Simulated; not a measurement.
Computed with an electronic-structure code (plane waves, PAW, 420 eV cutoff): PBEsol, scalar-relativistic, no spin polarisation, Γ-centred 8×8×8 mesh, 0.05 eV Gaussian smearing; PAW files: the program's generated set soft_2.

The calculation on LuX, where X is one element, gave:

```json
{
  "Space group": "Pm-3m (No. 221)",
  "Conventional cell": "a = 3.588 Å, b = 3.588 Å, c = 3.588 Å, α = 90.00°, β = 90.00°, γ = 90.00°",
  "Volume": "23.10 Å³/atom",
  "Band gap": "zero (metallic)",
  "Density of states at the Fermi level": "0.61 states/(eV·atom)",
  "f electrons (orthogonalised atomic orbitals)": "Lu 13.99",
  "Formation energy from the elements (0 K, uncorrected)": "-0.53 eV/atom",
  "Bulk modulus (Birch–Murnaghan)": "83 GPa",
  "Pressure derivative B0′": "5.0"
}
```

Sites: Lu on 1a, X on 1b.

Question: Which element is X?
A. Hg
B. Pb
C. Au
D. Tl

Answer: A. X is Hg, so the compound is LuHg.

The start was a prototype's sites filled with these elements; the Crystallography Open Database holds the compound in this structure.

Spin–orbit coupling, which matters for such heavy elements, is left out.

Cost: 5 of the runs behind this (PBEsol single point; inputs of 2 atoms) took 1.2 to 4.3 s of wall time each (median 1.6 s), on 4 threads (processor not recorded). Launch command: `dft run input.yaml --threads 4 --pin off --max-ram 4096MiB --backend cpu --events-out ev --progress --plain --runs-dir out`. The program was a development build.
